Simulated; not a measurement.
Computed with an electronic-structure code, DFT PBE, scalar-relativistic, plane waves, PAW. Settings: cutoff 420 eV, Γ-centred meshes spaced at most about 0.3 Å⁻¹, and about 0.25 Å⁻¹ or finer for metals (2π included), Gaussian smearing. No spin polarisation.

These are static total energies at zero pressure.

Two forms of Li4BeP2 were relaxed alike.

A.

```yaml
crystal:
  lattice:
    - [5.12327, 0.00000, 0.00000]
    - [-2.56164, 4.43689, 0.00000]
    - [0.00000, 0.00000, 4.31918]
  atoms:
    - { symbol: Li, position: [0.50000, 0.00000, 0.50000] }
    - { symbol: Li, position: [0.00000, 0.50000, 0.50000] }
    - { symbol: Li, position: [0.50000, 0.50000, 0.50000] }
    - { symbol: Li, position: [0.00000, 0.00000, 0.00000] }
    - { symbol: Be, position: [0.00000, 0.00000, 0.50000] }
    - { symbol: P, position: [0.33333, 0.66667, 0.00000] }
    - { symbol: P, position: [0.66667, 0.33333, 0.00000] }
```

B.

```yaml
crystal:
  lattice:
    - [-3.14225, 3.14225, 2.49561]
    - [3.14225, -3.14225, 2.49561]
    - [3.14225, 3.14225, -2.49561]
  atoms:
    - { symbol: Li, position: [0.29207, 0.29207, 0.58414] }
    - { symbol: Li, position: [0.70793, 0.70793, 0.41586] }
    - { symbol: Li, position: [0.29207, 0.70793, 0.00000] }
    - { symbol: Li, position: [0.70793, 0.29207, 0.00000] }
    - { symbol: Be, position: [0.00000, 0.00000, 0.00000] }
    - { symbol: P, position: [0.75000, 0.25000, 0.50000] }
    - { symbol: P, position: [0.25000, 0.75000, 0.50000] }
```

Question: Which form is favoured at zero pressure, and by what margin per atom?

Answer: B is lower, by 175 meV/atom. A has space group P6/mmm (No. 191), 14.0 Å³/atom and no gap on its mesh; B has space group I4/mmm (No. 139), 14.1 Å³/atom and no gap. Counting Be or Li atoms around P (for each partner element, those within 1.25 times its shortest distance or 1.15 times the sum of covalent radii, where it is the nearest in units of that sum or under 1.3; a plus sign parts groups by distance over the sum of covalent radii), A has P 6+3 and B has P 8. Both come from invented guesses.

Cells relaxed within their symmetry can be saddle points.
